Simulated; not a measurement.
The cell is AgF built on the NiAs prototype; cell and atoms were relaxed with r2SCAN. It is hexagonal, P6_3/mmc (No. 194); conventional cell a = 3.161 Å, c = 6.632 Å, 14.35 Å³ an atom. Ag is surrounded by 6 F at 2.47 Å; F is surrounded by 6 Ag at 2.47 Å.

```xyz
4
Lattice="3.1613 0.0000 0.0000 -1.5807 2.7378 0.0000 0.0000 0.0000 6.6320" Properties=species:S:1:pos:R:3 pbc="T T T"
Ag    0.0000    0.0000    0.0000
Ag    0.0000    0.0000    3.3160
F     0.0000    1.8252    1.6580
F     1.5807    0.9126    4.9740
```

3 runs of a plane-wave code on this cell differ in the functional (and in the settings that go with it). Levels are in eV from each run's valence top; v1 is the last filled band, c1 the first empty one.

Run A, mean stress 0.0 GPa (compression positive):
```tsv
point	v4	v3	v2	v1	c1	c2
Γ	-1.21	-1.21	-0.47	-0.47	0.01	4.80
M	-0.98	-0.83	-0.18	0.00	5.55	6.89
K	-0.80	-0.80	-0.42	-0.42	7.81	8.18
A	-0.86	-0.86	-0.86	-0.86	1.80	1.80
L	-0.76	-0.76	-0.67	-0.67	6.01	6.01
H	-1.15	-1.15	0.00	0.00	7.87	7.87
```

Run B, mean stress +3.2 GPa (compression positive):
```tsv
point	v4	v3	v2	v1	c1	c2
Γ	-1.42	-1.42	-0.53	-0.53	1.29	6.33
M	-1.08	-0.90	-0.24	0.00	6.77	8.45
K	-0.91	-0.91	-0.48	-0.48	9.42	9.75
A	-0.98	-0.98	-0.98	-0.98	3.13	3.13
L	-0.84	-0.84	-0.79	-0.79	7.30	7.30
H	-1.25	-1.25	-0.03	-0.03	9.45	9.45
```

Run C, mean stress -6.6 GPa (compression positive):
```tsv
point	v4	v3	v2	v1	c1	c2
Γ	-1.22	-1.22	-0.68	-0.45	-0.45	4.12
M	-0.96	-0.81	-0.17	-0.01	4.70	6.04
K	-0.80	-0.80	-0.43	-0.43	6.89	7.14
A	-0.86	-0.86	-0.86	-0.86	1.12	1.12
L	-0.79	-0.79	-0.67	-0.67	5.14	5.14
H	-1.15	-1.15	0.00	0.00	6.89	6.89
```

Task: Match the runs to LDA, r2SCAN, HSE06.

Result: A is r2SCAN, B is HSE06, C is LDA. In order of the gap: LDA none (overlap 0.45), r2SCAN 0.01, HSE06 1.29 eV. The stress vanishes for r2SCAN, which relaxed the cell.

The calculation is spin-unpolarised, and the structure need not be a phase that has been made.

Spin-orbit coupling is left out.

The program warns that its thresholds are loose for a hybrid's stress.

Where bands overlap, v1 and c1 are numbered by the electron count and aren't everywhere filled or empty.

Overlapping bands make a metal at that level, for which these meshes are coarse; small forces, stresses and energy differences are uncertain. A small overlap in a semilocal functional can be an artefact that a hybrid or GW lifts.

The meshes of the hybrids are coarse, so their gaps aren't converged to the digits shown.

Time and hardware: 6 timed runs behind this (inputs of 4 atoms) needed 6.7 s to 3.1 min of wall time each (median 61 s), on 2 threads of Intel Xeon at 2.5 GHz (Skylake/Cascade Lake). For example: LDA single point, 6.7 s; r2SCAN single point, 14 s; r2SCAN relaxation, 2 min; HSE06 single point, 3.1 min. Launch command: `dft run input.yaml --threads 2 --pin off --max-ram 2211MiB --backend cpu --events-out ev --progress --plain --runs-dir out`. This isn't a like-for-like benchmark. The hosts were shared with other jobs. The program was a development build.
